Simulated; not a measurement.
An ordered 4-atom cell of ScAlN₂ on the wurtzite lattice (P3m1) (r2SCAN geometry), in the program:

```
Al Sc N
1.0
     3.32230    0.00000    0.00000
    -1.66115    2.87719    0.00000
     0.00000    0.00000    5.16664
Al Sc N
1 1 2
Cartesian
  0.0000 1.9181 -0.0052
  1.6611 0.9591 2.5094
  0.0000 1.9181 1.8706
  1.6611 0.9591 4.6667
```

G0W0@PBE with 270 empty bands, a screening cutoff of 180 eV and a 6×6×4 mesh (PAW, contour deformation) gives 4.202 eV over the mesh points, from a PBE gap of 3.213 eV; it sums over 282 bands with 287 plane waves in the screening and a wave cutoff of 420 eV. No extrapolation in bands, cutoff or mesh was made for G0W0. No spin polarisation and no zero-point or thermal motion; the cell was built from a prototype and may be hypothetical.

Question: Estimate the gap with starting point PBE0.

Answer: 5.085 eV (+0.883 eV), from a Kohn-Sham gap of 5.190 eV.

Question: Estimate the gap with starting point r2SCAN.

Answer: 4.480 eV (+0.278 eV), from a Kohn-Sham gap of 3.610 eV.

Question: Another run gave a Kohn-Sham gap of 3.213 eV and a G0W0 gap of 4.048 eV, summing over 124 bands with 111 plane waves in the screening and a wave cutoff of 420 eV. What was changed?

Answer: Empty bands 112, screening cutoff 100 eV. The counts of bands and plane waves show it.

Question: Estimate the gap with empty bands 525, screening cutoff 260 eV.

Answer: 4.249 eV (+0.047 eV), from a Kohn-Sham gap of 3.213 eV.

Time and hardware: 5 timed runs behind this (inputs of 4 atoms) needed 16 to 30 s of wall time each (median 29 s), on one NVIDIA H100 GPU, with 2 threads of AMD EPYC 7R13 (Zen 3). The hosts were shared with other jobs. The program was a development build.
